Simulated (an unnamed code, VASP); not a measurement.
## Sn in VASP and in the unnamed code

The input INCAR:

```
SYSTEM = Sn
PREC     = Accurate       ! precision mode
ENCUT    = 600            ! plane-wave cutoff, eV
EDIFF    = 1E-7           ! SCF threshold, eV
ISMEAR   = 0              ! smearing method
SIGMA    = 0.1            ! smearing width, eV
LREAL    = .FALSE.        ! projectors in reciprocal space
LASPH    = .TRUE.         ! aspherical terms in the spheres
NELM     = 100            ! most SCF steps
ALGO     = Fast           ! electronic algorithm
ISIF     = 3              ! what is computed and relaxed
LWAVE    = .FALSE.        ! write WAVECAR
LCHARG   = .FALSE.        ! write CHGCAR
GGA      = PE             ! functional
IBRION   = 2              ! ionic algorithm
NSW      = 90             ! ionic steps
EDIFFG   = -0.04          ! ionic threshold
```

The input KPOINTS:

```
Automatic mesh
0
G
  6 6 6
  0 0 0
```

File POSCAR:

```
Sn
1.0
    4.6671591600      0.0000000000      0.0000000000
   -2.3335795800      4.0418783900      0.0000000000
    0.0000000000      0.0000000000      3.1339830600
Sn
2
Direct
    0.3333333300      0.6666666700      0.0000000000
    0.6666666700      0.3333333300      0.0000000000
```

Input for the unnamed code:

```yaml
crystal:
  lattice:
    - [4.66715916, 0.0, 0.0]
    - [-2.33357958, 4.04187839, 0.0]
    - [0.0, 0.0, 3.13398306]
  atoms:
    - { symbol: Sn, position: [0.33333333, 0.66666667, 0.0] }
    - { symbol: Sn, position: [0.66666667, 0.33333333, 0.0] }
basis:
  ecutwfc: 420
kpoints:
  mp_grid: { grid: [6, 6, 6] }
hamiltonian:
  xc: pbe
scf:
  occupations: { method: gaussian, width: 0.1 }
  lower_state_search: "off"
output:
  forces: true
  stress: true
  eigenvalues: true
relax:
  adjacent_minimum: "off"
  f_tol: 0.04
  max_steps: 70
  cell: { stress_tol: 0.4 }
```

Alike in both runs: task relaxation of cell and atoms; functional PBE; k mesh 6 × 6 × 6; occupations gaussian, width 0.1 eV; no spin polarisation.

|  | VASP | unnamed code |
| --- | --- | --- |
| version | VASP 6.6.1 | unnamed code |
| potentials or method | VASP PAW PBE potentials, release 64 (Sn_d) | scalar-relativistic, plane waves, PAW |
| plane-wave cutoff (eV) | 600 | 420 |
| valence electrons in the cell | 28 | 28 |

The unnamed code gave:

```
gap on the k mesh at the Fermi level, each at its own relaxed structure (eV) : none
relaxed volume (Å³/atom)                                                     : 35.42
relaxed cell length with the largest relative difference (Å)                 : 5.089
energy change over the relaxation (meV/atom)                                 : -216
```

Question: What did VASP give for the same quantities?

Answer: gap on the k mesh at the Fermi level, each at its own relaxed structure (eV): none; relaxed volume (Å³/atom): 35.54; relaxed cell length with the largest relative difference (Å): 5.098; energy change over the relaxation (meV/atom): -215.

A gap of «none» marks a metal or a gap that the smearing closes.

Caveats: the volume moved by over 15 % (VASP).

Cost of the runs:

- unnamed code: 17 s of wall time on 1 thread of an Intel Xeon at 2.5 GHz (Skylake/Cascade Lake), started by `dft run input.yaml --threads 1 --pin off --max-ram 2560MiB --backend cpu --events-out ev --progress --plain --runs-dir out`.

Each run was timed once on a shared host, so it is rough. The unnamed code's time covers its whole relaxation, of 5 steps. The unnamed code was a development build. These times show the scale of the cost.
